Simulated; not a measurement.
This run works on a generated trial structure, not on a known crystal.

Input and command of a plane-wave DFT calculation:

```yaml
crystal:
  lattice:
    - [5.29200453, 0.0, 0.0]
    - [0.0, 5.29200453, 0.0]
    - [0.0, 0.0, 5.75745847]
  atoms:
    - { symbol: Mn, position: [0.5, 0.5, 0.0], spin: 4.0 }
    - { symbol: Br, position: [0.69866018, 0.69866018, 0.5] }
    - { symbol: Br, position: [0.30133982, 0.30133982, 0.5] }
    - { symbol: Br, position: [0.69866018, 0.30133982, 0.5] }
    - { symbol: Br, position: [0.30133982, 0.69866018, 0.5] }
basis:
  ecutwfc: 420
kpoints:
  mp_grid: { grid: [2, 2, 2] }
hamiltonian:
  xc: pbe
scf:
  occupations: { method: gaussian, width: 0.15 }
  lower_state_search: "off"
output:
  forces: true
  stress: true
  eigenvalues: true
  populations: true
magnetization:
  spin_polarized: true
relax:
  adjacent_minimum: "off"
  f_tol: 0.08
  max_steps: 16
  cell: { stress_tol: 0.8 }
```

```bash
dft run input.yaml --threads 1 --pin off --max-ram 2560MiB --backend cpu --events-out ev --progress --plain --runs-dir out
```

Processor: Arm Neoverse V2, 1 thread, on a host shared with other jobs.

Estimate time, memory and problem size.

About 69 s, peak memory 0.4 GiB. It solves 29 bands at 6 k points (after reduction by symmetry) with about 3057 plane waves (on the last cell), in 158 SCF iterations over 14 ionic steps.
